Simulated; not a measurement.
An input:

```yaml
crystal:
  lattice:
    - [5.4481864338, 0.0, 0.0]
    - [-2.7240932169, 4.7182678562, 0.0]
    - [0.0, 0.0, 3.3190054185]
  atoms:
    - { symbol: Sn, position: [0.0, 1.0, 0.0] }
    - { symbol: Sn, position: [0.3333333333, 0.6666666667, 0.5] }
    - { symbol: Sn, position: [0.6666666667, 0.3333333333, 0.5] }
hamiltonian:
  xc: pbesol
  pseudopotentials:
    kind: paw
    paw:
      Sn: "pseudopotentials/Sn.paw"
basis:
  ecutwfc: 420
  fft_grid_basis: typed
kpoints:
  mp_grid: { grid: [8, 8, 11], shift: [0, 0, 0] }
magnetization:
  spin_polarized: false
scf:
  occupations: { method: fermi_dirac, width: 0.1 }
  lower_state_search: "off"
output:
  stress: true
  write_density: true
  write_potential: true
  elf: true
  volumetric_format: npy
```

and its output:

```
Warning: the record states the generating functional pbe (its physics header spells it `PBE`), which answers neither for hamiltonian.xc's functional nor for the pbesol family's — results may be inconsistent (PPs are generated against a specific XC)
Engine: dft, aarch64-unknown-linux-gnu
Pseudopotentials: kind: paw
Pseudopotential: Sn, paw, valence charge 14, recommended cutoff 420 eV (normal) 
Functional definition: PBEsol
  exchange = pbesol_x
  correlation = pbesol_c
Crystal: 3 atoms, lattice volume = 85.318 Å³
Basis set: ecut = 420 eV, 1661 PW (Γ)
Bands: 26, of which v1, the nominal top of the filled ones, is band 21 counted from 1 (20 counted from 0)
Symmetry: 24 space group operations
Space group: P6/mmm (ITA 191), of the structure as read, at distance tolerance 4.4e-5 Å
k-points: 60 of 704
Non-local potential: Sn, projectors of the file, l = 0: 2, l = 1: 2, l = 2: 2, l = 3: 2
PAW form: soft (Blöchl's): semilocal exchange-correlation on the pseudo side does not see the compensation charge
PAW frozen core: Sn, regenerated for the run's functional, and the local potential with it (the file was generated under x = pbe(κ = 0.804, μ = 0.2195149727645171), c = pbe(β = 0.06672455060314922))
PAW one-centre angular grid: Sn, 590 points (default); XC on 64 Gauss nodes
Initial density: superposition of atomic densities (neutral atoms: chi_scale 0, normalization atom), corrected by the library's trained network
Initial wavefunctions: pseudopotential atomic-orbital guess
Functional: x = pbesol(κ = 0.804, μ = 0.12345679012345678), c = pbesol(β = 0.046)
SCF iter   1: F=—  HF=-17849.185970 eV  |F-HF|=—  |Δ(HF+E_count)|=         —  Δρ=2.71e-3  dr2=3.84e-3  ethr=1.77e-3  ⟨swp⟩=6.3  Hψ=7000  notcnv=0
SCF iter   2: F=—  HF=-17849.181911 eV  |F-HF|=—  |Δ(HF+E_count)|=   4.06e-3  Δρ=1.46e-3  dr2=1.27e-3  ethr=9.14e-6  ⟨swp⟩=2.7  Hψ=2997  notcnv=0
SCF iter   3: F=—  HF=-17849.181510 eV  |F-HF|=—  |Δ(HF+E_count)|=   4.00e-4  Δρ=2.50e-4  dr2=5.50e-5  ethr=3.02e-6  ⟨swp⟩=2.0  Hψ=2826  notcnv=0
SCF iter   4: F=—  HF=-17849.181494 eV  |F-HF|=—  |Δ(HF+E_count)|=   1.63e-5  Δρ=2.09e-4  dr2=2.85e-5  ethr=1.31e-7  ⟨swp⟩=2.0  Hψ=2839  notcnv=0
SCF iter   5: F=—  HF=-17849.181478 eV  |F-HF|=—  |Δ(HF+E_count)|=   1.65e-5  Δρ=6.34e-5  dr2=3.15e-6  ethr=6.80e-8  ⟨swp⟩=2.0  Hψ=2629  notcnv=0
SCF iter   6: F=-17849.181476 eV  HF=-17849.181476 eV  |F-HF|=5.09e-8  |Δ(HF+E_count)|=   1.59e-6  Δρ=7.75e-6  dr2=8.82e-8  ethr=2.38e-10  ⟨swp⟩=8.8  Hψ=11898  notcnv=0
SCF 1 converged in 6 iterations: F = -17849.181476 eV  dr2 = 8.82e-8
SCF converged after 6 iterations
Free energy (F): -17849.181476 eV
Harris-Foulkes:  -17849.181476 eV  (|F-HF|=5.09e-8)
Internal energy: -17849.120409 eV  (E = F + TS)
E sigma→0 (E₀):  -17849.150942 eV
Entropy (-TS):   -0.061067 eV (-20.356 meV/atom)
Fermi energy:    10.012625 eV
--- Per-component energies (eV) ---
  E_band       = -272.984848
  E_kinetic    = 557.548902
  E_local      = -2582.967034  (includes V_loc(G=0)·N_el)
  E_nonlocal   = -92.843673
  E_hartree    = 1595.857988
  E_xc         = -1138.128872
  E_vxc        = -290.691785  (∫ρ·V_xc dr)
  E_paw        = -12190.113469  (= ΣΔE_a)
  E_vpaw       = -1055.747919  (= ΣTr[D̂ρ^β])
  E_aug_tail   = -0.000001  (compensation charges beyond the density's cutoff)
  E_ewald      = -3999.328770
  E_core_change = 0.854519  (= ΣΔE_core)
  E_smearing   = -0.061067  (= −TS)
  E_closure    = 0.000000  (closes the sum)
  Σ components = -17849.181476   (vs F -17849.181476, Δ=0.00e0)
--- Stress (GPa, compression-positive) ---
       -2.432343      -0.000000      -0.000000
        0.000000      -2.432343       0.000000
       -0.000000       0.000000      -4.639488
  P = ⅓ Tr σ = -3.1681 GPa (-31.681 kbar)
--- Band table (eV; the first three rows and the last of 60) ---
  k-point 0: bands = ["-11.5366", "-11.4592", "-11.4592", "-11.4229", "-11.4229", "-11.4012", "-11.3111", "-11.3111", "-11.2983", "-11.2575", "-11.2575", "-11.2308", "-11.2308", "-11.1961", "-11.1961", "-0.7603", "4.4139", "4.7647", "7.6156", "7.6156", "7.7476", "7.7476", "12.9239", "16.4150", "17.6106", "17.6446"]
  k-point 1: bands = ["-11.5232", "-11.4602", "-11.4602", "-11.4287", "-11.4287", "-11.3890", "-11.3109", "-11.3109", "-11.2847", "-11.2606", "-11.2606", "-11.2291", "-11.2291", "-11.1999", "-11.1999", "-0.6453", "4.4908", "4.8719", "7.7194", "7.7194", "7.8699", "7.8699", "11.7138", "16.5828", "16.7038", "17.3890"]
  k-point 2: bands = ["-11.4871", "-11.4632", "-11.4632", "-11.4439", "-11.4439", "-11.3563", "-11.3103", "-11.3103", "-11.2685", "-11.2685", "-11.2482", "-11.2266", "-11.2266", "-11.2086", "-11.2086", "-0.3009", "4.6912", "5.1934", "8.0213", "8.0213", "8.2335", "8.2335", "9.8415", "14.6692", "14.7974", "16.4218"]
  k-point 59: bands = ["-11.4809", "-11.4785", "-11.4569", "-11.4536", "-11.3884", "-11.3718", "-11.3102", "-11.3091", "-11.2894", "-11.2877", "-11.2737", "-11.2404", "-11.1575", "-11.1478", "-11.1475", "3.6400", "3.9311", "4.3261", "6.3258", "6.7707", "7.4192", "10.6987", "11.9268", "12.5382", "12.6567", "13.5898"]
```

Time and hardware: the PBEsol equation of state behind this (3 atoms in its input) took 4.6 s on 2 threads of Arm Neoverse V1. The host was shared with other jobs. The program was a development build.
